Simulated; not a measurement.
Method: DFT PBE, scalar-relativistic, plane waves, PAW. Several structures of Sb3Pb were relaxed, and the powder pattern of one of them was computed from 10° to 70° in 2θ (λ = 1.5406 Å; lines under 1 % are left out).

Cu Kα1 powder pattern (kinematic, no thermal factors).
```
2θ (°)  relative intensity
 15.99                   3
 20.92                   6
 27.45                   2
 31.05                   2
 31.92                 100
 32.30                  24
 39.20                  29
 42.59                   1
 42.88                   1
 44.85                   2
 50.83                   1
 51.67                  26
 56.65                  10
 57.36                  19
 66.51                  24
 66.73                  12
 67.59                   3
```

Problem. Which structure gives it?
A. Space group Pm-3n (No. 223), cubic, a = 6.170 Å. Sb has 2 Sb at 3.09 Å, 4 Pb at 3.45 Å and 8 Sb at 3.78 Å; around Pb lie 12 Sb at 3.45 Å.
B. Space group Im-3m (No. 229), cubic, a = 6.300 Å. Sb has 2 Pb at 3.15 Å and 4 Sb at 3.15 Å; Pb is surrounded by 6 Sb at 3.15 Å.
C. Space group I4/mmm (No. 139), tetragonal, a = 4.592 Å, c = 11.078 Å. Sb on a site of symmetry 4/mmm has 4 Pb at 3.25 Å and 8 Sb at 3.60 Å; around Sb on a site of symmetry -4m2 lie 4 Sb at 3.25 Å, 4 Pb at 3.60 Å and 4 Sb at 3.60 Å; Pb is surrounded by 4 Sb at 3.25 Å and 8 Sb at 3.60 Å.

Solution. C. Its strongest line, at 2θ = 31.92°, has d = λ/(2 sin θ) = 2.801 Å and is the (1 1 2) reflection of the conventional I4/mmm cell with a = 4.592 Å, c = 11.078 Å. The others have their strongest lines at 35.6° (A); 28.3° (B).

The cells needn't be stable.
